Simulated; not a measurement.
K2Te built on the antifluorite prototype, relaxed with r2SCAN. Space group Fm-3m (No. 225), cubic; a = 8.182 Å in the conventional setting, 45.64 Å³ an atom. Te is surrounded by 8 K at 3.54 Å; K is surrounded by 4 Te at 3.54 Å.

The axes x, y and z are those of this cell:
```
CELL_PARAMETERS angstrom
0.00000 4.09087 4.09087
4.09087 0.00000 4.09087
4.09087 4.09087 0.00000
ATOMIC_POSITIONS crystal
Te 0.00000 0.00000 0.00000
K 0.25000 0.25000 0.25000
K 0.75000 0.75000 0.75000
```

Unstrained: With PBE the valence top lies at L and the conduction bottom at Γ, 2.183 eV higher; the smallest vertical gap, at Γ, is 2.235 eV. The r2SCAN gap is indirect, 2.591 eV (L to Γ), below the direct gap of 2.645 eV at Γ. HSE06 gives an indirect gap of 2.935 eV, from L to Γ; the least direct gap is 2.981 eV at Γ. Meshes: PBE 6×6×6, r2SCAN 6×6×6, HSE06 4×4×4. Strains are changes of length per length. After each strain the atoms were relaxed again with r2SCAN within the symmetry that the strain leaves, so tilts or polar shifts that break it weren't tested; points keep the names that they have in the unstrained zone. Calculated for a static, non-magnetic cell.

Q: Estimate what isotropic +0.48 % on every length does to the gap.

A: PBE: the gap goes from 2.183 to 2.149 eV (-0.034 eV). r2SCAN: the gap goes from 2.591 to 2.557 eV (-0.034 eV). HSE06: the gap goes from 2.935 to 2.898 eV (-0.037 eV). The r2SCAN energy rises by 0.4 meV an atom.

Q: Apply uniaxial +3.95 % along z, other directions held. How far does the gap move, against the unstrained cell?

A: PBE: the gap goes from 2.183 to 2.054 eV (-0.129 eV). r2SCAN: the gap goes from 2.591 to 2.462 eV (-0.129 eV). HSE06: the gap goes from 2.935 to 2.795 eV (-0.140 eV). The r2SCAN energy rises by 5.1 meV an atom.

Q: Estimate what uniaxial +4.15 % along [111], other directions held does to the gap.

A: PBE: the gap goes from 2.183 to 2.050 eV (-0.133 eV). r2SCAN: the gap goes from 2.591 to 2.457 eV (-0.134 eV). HSE06: the gap goes from 2.935 to 2.791 eV (-0.144 eV). The r2SCAN energy rises by 5.4 meV an atom.

No spin-orbit coupling is included; it can move band edges with weight on the heavy atoms by tenths of an eV.

The meshes of the hybrids are coarse, so their gaps aren't converged to the digits shown.

Wall times with 3 atoms in the input: PBE single point (4 runs), 0.96 to 2.5 s each; r2SCAN single point (4 runs), 2.2 to 6.3 s each; HSE06 single point (4 runs), 31 to 87 s each. They ran on 2 to 4 threads (processor not recorded). Each time covers all that its run computed. The program was a development build.
